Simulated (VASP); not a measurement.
OC3ClH7, in a box:

```xyz
12
Lattice="15.1894 0.0000 0.0000 0.0000 15.6894 0.0000 0.0000 0.0000 16.1894" Properties=species:S:1:pos:R:3 pbc="T T T"
O     8.5774    9.7838    8.9509
C     8.4254    8.6610    8.0784
C     7.2008    7.8141    8.4260
C     7.1114    6.5772    7.5504
Cl    5.6532    5.5942    7.9197
H     7.7784   10.3353    8.8758
H     9.3471    8.0722    8.2032
H     8.3791    8.9881    7.0213
H     6.2878    8.4192    8.2977
H     7.2552    7.5254    9.4865
H     7.0462    6.8362    6.4855
H     7.9751    5.9165    7.7005
```

Base run:

```yaml
Program: VASP 6.6.1
Functional: PBE
Potentials_or_basis: VASP PAW PBE potentials, release 64 (O, C, Cl, H)
Cutoff: 400 eV
k_mesh: 1 × 1 × 1
Occupations: gaussian, width 0.01 eV
Spin: no spin polarisation
```

Its results: gap between the frontier levels 5.60 eV; largest force 0.027 eV/Å.

Problem. The run is repeated on the same cell with these changes: functional from PBE to RPBE. What comes out?

Solution. Gap between the frontier levels 5.52 eV; largest force 0.318 eV/Å.

Caveats: the PAW data sets were made with another functional, which shifts forces and pressure a little (some runs).

A k mesh can miss the band edges.

Not every run made on this cell is shown here.

Wall time of the runs with 12 atoms in the input: RPBE single point, 79 s; PBE single point, 86 s. They ran on 4 MPI ranks of Intel Xeon 6975P-C (Granite Rapids). Launch command: `mpirun -np 4 vasp_gam > vasp.out`. This isn't a like-for-like benchmark. The hosts were shared, so the times are rough.
